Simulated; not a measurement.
# Checking a converged run of Ca$_{2}$In$_{3}$CoAs$_{4}$

We look at Ca$_{2}$In$_{3}$CoAs$_{4}$: a small unrelaxed cell with one substitutional d or f atom, with 10 atoms per cell. One In of COD entry 7707644 is replaced by Co, with no charge compensation. Forces or pressure are large, so the cell is far from its computed equilibrium.

These are results of DFT, r2SCAN, PAW, plane waves, scalar-relativistic, not measurements.

```yaml
crystal:
  lattice:
    - [4.14820148, 0.0, 0.0]
    - [-2.07410074, 3.59244786, 0.0]
    - [0.0, 0.0, 17.726]
  atoms:
    - { symbol: In, position: [0.33333333, 0.66666667, 0.17198] }
    - { symbol: In, position: [0.66666667, 0.33333333, 0.67198] }
    - { symbol: In, position: [0.33333333, 0.66666667, 0.32802] }
    - { symbol: Co, position: [0.66666667, 0.33333333, 0.82802] }
    - { symbol: As, position: [0.33333333, 0.66666667, 0.60362] }
    - { symbol: As, position: [0.66666667, 0.33333333, 0.10362] }
    - { symbol: As, position: [0.33333333, 0.66666667, 0.89638] }
    - { symbol: As, position: [0.66666667, 0.33333333, 0.39638] }
    - { symbol: Ca, position: [0.0, 0.0, 0.0] }
    - { symbol: Ca, position: [0.0, 0.0, 0.5] }
hamiltonian:
  xc: r2scan
  pseudopotentials: { kind: paw }
basis:
  ecutwfc: 500
kpoints:
  mp_grid: { grid: [5, 5, 1] }
scf:
  occupations: { method: fermi_dirac, width: 0.01 }
  lower_state_search: "off"
output:
  forces: true
  stress: true
magnetization:
  spin_polarized: true
```

Launched as:
```sh
dft run input.yaml --threads 4 --pin off --max-ram 9216MiB --backend cpu --events-out ev --progress --plain --runs-dir out
```

Time: 41 s on 4 threads of Arm Neoverse V2, with other jobs on the host, peak memory 1.4 GiB.

The end of the output:

```
SCF converged after 34 iterations
Magnetization: 2.0800 μB (69.0400 up, 66.9600 down)
Absolute magnetization: 2.9075 μB (∫|ρ↑−ρ↓|, with the PAW one-centre terms)
Spin contamination: 0.4591 ħ² per cell (⟨S²⟩ above its minimum at these occupations)
Per-site moments (μB) at R_I (Å): [(-0.0022, 1.1071), (-0.0368, 1.1071), (-0.0016, 1.1071), (2.3394, 1.1071), (-0.0508, 1.1071), (-0.0091, 1.1071), (-0.0966, 1.1071), (-0.0067, 1.1071), (0.0092, 1.2450), (-0.0095, 1.2450)]
Free energy (F): -45073.972704 eV
Harris-Foulkes:  -45073.972704 eV  (|F-HF|=4.40e-8)
Internal energy: -45073.971039 eV  (E = F + TS)
E sigma→0 (E₀):  -45073.971871 eV
Entropy (-TS):   -0.001665 eV (-0.167 meV/atom)
Fermi energy:    7.845362 eV
--- Forces (eV/Å), atoms counted from 1 ---
  atom   1  In    -0.00000000    -0.00000000    -0.10315572
  atom   2  In     0.00000000     0.00000000     0.73607110
  atom   3  In    -0.00000000    -0.00000000     0.09486516
  atom   4  Co     0.00000000    -0.00000000     1.37492579
  atom   5  As    -0.00000000    -0.00000000    -0.20947649
  atom   6  As     0.00000000     0.00000000    -0.00304882
  atom   7  As    -0.00000000    -0.00000000    -1.69803746
  atom   8  As     0.00000000     0.00000000     0.06635743
  atom   9  Ca    -0.00000000    -0.00000000    -0.33154782
  atom  10  Ca     0.00000000    -0.00000000     0.07302960
--- Stress (GPa, compression-positive) ---
       -0.897321      -0.000000      -0.000000
       -0.000000      -0.897321      -0.000000
       -0.000000      -0.000000      -2.109617
  P = ⅓ Tr σ = -1.3014 GPa (-13.014 kbar)
```

r2SCAN tends to overstate moments and magnetic energies in itinerant metals. With one magnetic atom in the cell its copies can only be parallel; orders in a larger cell may lie lower.

No moments are typed, so the program seeds parallel moments of its own.

Site moments are taken inside atomic spheres and don't add up to the total.

Question: Has the SCF ended in the lowest solution? If not, by how much is it too high?

Answer: As far as the runs go, yes: it is the lowest of 2 states reached by 11 converged runs, and the next lies 105 meV/atom higher (non-magnetic (no spin polarisation), no gap on the k-mesh). That doesn't prove a ground state. The order of the states may change once the cell relaxes. Only collinear orders within this cell were tried; the true ground state may need a larger cell.
